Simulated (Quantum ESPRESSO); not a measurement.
Runs of Quantum ESPRESSO 7.5 on AlCl. The structure is cubic, space group Fm-3m (No. 225). The conventional cell has a = 5.697 Å, b = 5.697 Å, c = 5.697 Å, α = 90.00°, β = 90.00°, γ = 90.00°. Around Al (site symmetry m-3m) lie 6 Cl at 2.85 Å. Cl (site symmetry m-3m) has 6 Al at 2.85 Å as nearest neighbours. The cell was built by a generator and needn't be a form met in nature.

```csv
potentials or basis,cutoff (eV),gap on the mesh (eV),pressure (GPa)
SPMS 1.0 PBE,707,(a),0.0
PseudoDojo 0.5 SR PBE standard,789,0.60,0.1
PseudoDojo 0.4 SR PBE stringent,789,0.60,0.1
PseudoDojo 0.4.1 SR PBE standard,789,0.60,0.1
JTH 2.0 PBE,612,0.63,-0.2
```

Alike in all rows: task relaxation of cell and atoms; level PBE; no spin polarisation; cell relaxed to 0.3 kbar; k mesh 8 × 8 × 8; smearing fermi-dirac 0.05 eV.

**Question.** Fill in the values left out.

**Answer.** (a) 0.61.

Caveats: the cutoff is low for these files, which shifts pressure and relaxed volume (some runs).

A k mesh can miss the band edges.

Cost: 5 timed runs behind this (PBE cell relaxation; inputs of 2 atoms) took 2.1 to 2.8 min of wall time each (median 2.7 min), on one thread of Arm Neoverse N1. Launch command: `OMP_NUM_THREADS=1 pw.x -in pw.in > pw.out`. The hosts were shared, so the times are rough.
